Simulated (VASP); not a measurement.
**Results of a VASP single-point calculation on BaF₂ (fluorite)**

POSCAR

```
Ba F
 1.0000000000000000
     0.0000000000000000    3.0971637719783525    3.0971637719783525
     3.0971637719783525    0.0000000000000000    3.0971637719783525
     3.0971637719783525    3.0971637719783525    0.0000000000000000
 Ba  F
   1   2
Cartesian
  0.0000000000000000 -0.0000000000000000 -0.0000000000000000
  1.5485818859891760  1.5485818859891760  1.5485818859891760
  4.6457456579675283  4.6457456579675283  4.6457456579675283
```

The gap between bands v and c is 6.77 eV and the least direct gap is 6.85 eV.

Band v is the last that the valence electrons fill when counted band by band, and c is the next. Levels in eV from the top of v:

| point | v−1 | v | c | c+1 |
| --- | --- | --- | --- | --- |
| Γ | -0.08 | -0.08 | 6.77 | 9.18 |
| X | -0.33 | -0.13 | 7.24 | 9.01 |
| K | -0.20 | -0.18 | 7.54 | 9.37 |
| L | -0.17 | -0.17 | 9.11 | 9.18 |
| W | -0.32 | -0.19 | 7.55 | 9.80 |

Q: Which of these levels of theory gave these results?
A. PBE
B. PBE0
C. PBEsol
D. r²SCAN
E. HSE06
F. PBE with spin–orbit coupling
G. LDA

A: A.

The INCAR was:

```
NELM = 120
IBRION = -1
ENCUT = 520
LCHARG = .TRUE.
GGA = PE
LWAVE = .FALSE.
ISIF = 2
NSW = 0
NBANDS = 19
EDIFF = 1E-7
ISMEAR = -1
LREAL = .FALSE.
SIGMA = 0.02
PREC = Accurate
LASPH = .TRUE.
LELF = .TRUE.
```

Timing: the PBE single point behind this (3 atoms in its input) took 38 s of wall time on one MPI rank of Intel Xeon Platinum 8488C. The command was `mpirun -np 1 vasp_std`. The host was shared with other jobs.
